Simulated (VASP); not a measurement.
# BN: convergence, excitons by G0W0 and the Bethe-Salpeter equation

BN, sheet, 2 atoms in the cell. PBE, G0W0 and BSE; PAW potentials N_GW, B_GW (PBE set). VASP 6.6.1.

Wanted: first bright excitation within 0.08 eV; binding of the first excitation within 0.15 eV.

GW step before the BSE: G0W0.

POSCAR of the starting run:
```
BN
1.0
    2.4982400000      0.0000000000      0.0000000000
   -1.2491200000     -2.1635393048      0.0000000000
    0.0000000000      0.0000000000    -12.0000000000
N B
1 1
Direct
    0.0000000000      0.0000000000      0.5000000000
    0.3333333334      0.6666666666      0.5000000000
```

The series start from Conduction bands in the pairs: 4; Valence bands in the pairs: 4; k mesh: 6 × 6 × 1; Vacuum (Å): 12. Each series keeps the choices made before it, and each single choice may use up half of a tolerance. Times cover all steps of a run.

## Conduction bands in the pairs

| Conduction bands in the pairs | First bright excitation (eV) | Binding of the first excitation (eV) | Time (s) |
|---|---|---|---|
| 1 | 5.061 | 2.43 | 33 |
| 2 | 5.059 | 2.43 | 34 |
| 4 | 5.053 | 2.44 | 34 |
| 6 (reference) | 5.050 | 2.44 | 35 |

## Valence bands in the pairs

| Valence bands in the pairs | First bright excitation (eV) | Binding of the first excitation (eV) | Time (s) |
|---|---|---|---|
| 1 | 5.062 | 2.43 | 33 |
| 2 | 5.062 | 2.43 | 33 |
| 3 | 5.061 | 2.43 | 33 |
| 4 (reference) | 5.061 | 2.43 | 33 |

## k mesh

| k mesh | First bright excitation (eV) | Binding of the first excitation (eV) | Time (s) |
|---|---|---|---|
| 3 × 3 × 1 | 4.324 | 3.20 | 17 |
| 6 × 6 × 1 | 5.062 | 2.43 | 33 |
| 9 × 9 × 1 | 5.352 | 1.93 | 70 |
| 12 × 12 × 1 | 5.414 | 1.78 | 153 |
| 15 × 15 × 1 (reference) | 5.427 | 1.73 | 296 |

## Vacuum (Å)

| Vacuum (Å) | First bright excitation (eV) | Binding of the first excitation (eV) | Time (s) |
|---|---|---|---|
| 8 | 5.469 | 1.52 | 86 |
| 12 | 5.414 | 1.78 | 153 |
| 16 | 5.405 | 1.92 | 232 |
| 20 (reference) | 5.406 | 2.01 | 348 |

## Question

The rows run from the loosest to the tightest. For each series: choose the loosest value from which every tighter one stays within half of the tolerance.

## Answer

- Conduction bands in the pairs: 1
- Valence bands in the pairs: 1
- k mesh: 12 × 12 × 1
- Vacuum (Å): 20, the tightest run, since the next looser one is off by more than half of the tolerance (convergence isn't shown beyond it)

## All choices together

| Input | First bright excitation (eV) | Binding of the first excitation (eV) | Time (s) |
|---|---|---|---|
| chosen settings | 5.406 | 2.01 | 348 |
| reference settings throughout | 5.404 | 1.95 | 766 |

The chosen settings stay within the tolerance of the reference run, but the reference itself isn't shown to be converged in: Vacuum (Å).

## The input

INCAR.step1:
```
PREC     = Accurate       # precision mode
ENCUT    = 420            # plane-wave cutoff, eV
ISMEAR   = 0              # smearing method
SIGMA    = 0.02           # smearing width, eV
EDIFF    = 1E-8           # SCF threshold, eV
LASPH    = T              # aspherical terms in the spheres
KPAR     = 4            
LWAVE    = T              # write WAVECAR
LCHARG   = F              # write CHGCAR
```

INCAR.step2, as INCAR.step1 but for:
```
- EDIFF = 1E-8
+ EDIFF = 1E-7
+ ALGO = Exact
+ NELM = 1
+ LOPTICS = T
+ ISTART = 1
+ NBANDS = 84
+ NEDOS = 2000
```

INCAR.step3, as INCAR.step2 but for:
```
- EDIFF = 1E-7
- ALGO = Exact
- NELM = 1
- LOPTICS = T
- NEDOS = 2000
+ ALGO = EVGW0
+ NELMGW = 1
+ ENCUTGW = 80
+ NOMEGA = 96
+ OMEGAMAX = 20
+ NBANDSGW = 20
+ PRECFOCK = Fast
```

INCAR.step4, as INCAR.step3 but for:
```
- LWAVE = T
- ALGO = EVGW0
- NELMGW = 1
- NOMEGA = 96
- OMEGAMAX = 20
- NBANDSGW = 20
+ LWAVE = F
+ ALGO = BSE
+ NBANDSO = 1
+ NBANDSV = 1
+ IBSE = 2
+ NBSEEIG = 4
+ ANTIRES = 0
+ OMEGAMAX = 25
+ CSHIFT = 0.15
+ NOMEGA = 1000
```

KPOINTS:
```
Automatic mesh
0
Gamma
  12 12 1
  0 0 0
```

POSCAR:
```
BN
1.0
    2.4982400000      0.0000000000      0.0000000000
   -1.2491200000     -2.1635393048      0.0000000000
    0.0000000000      0.0000000000    -20.0000000000
N B
1 1
Direct
    0.0000000000      0.0000000000      0.5000000000
    0.3333333334      0.6666666666      0.5000000000
```

Commands (each step's output is kept before the next begins):
```
cat potpaw_PBE.64/N_GW/POTCAR potpaw_PBE.64/B_GW/POTCAR > POTCAR
cp INCAR.step1 INCAR
mpirun -np 4 vasp_std > vasp.out
cp INCAR.step2 INCAR
mpirun -np 4 vasp_std > vasp.out
cp INCAR.step3 INCAR
mpirun -np 4 vasp_std > vasp.out
cp INCAR.step4 INCAR
mpirun -np 4 vasp_std > vasp.out
```

Limits: The Coulomb interaction isn't cut off between the sheet's copies, so the quasiparticle gap and the binding go on moving with the vacuum; bands, mesh and cutoff of the G0W0 step are small, so absolute energies aren't converged; the pairs hold 1 valence and 1 conduction bands, and what lies beyond is missing from ε.

The chosen input took VASP 6.6.1 348 s on 4 cores (AMD EPYC 7R13 (Zen 3)), a shared host.
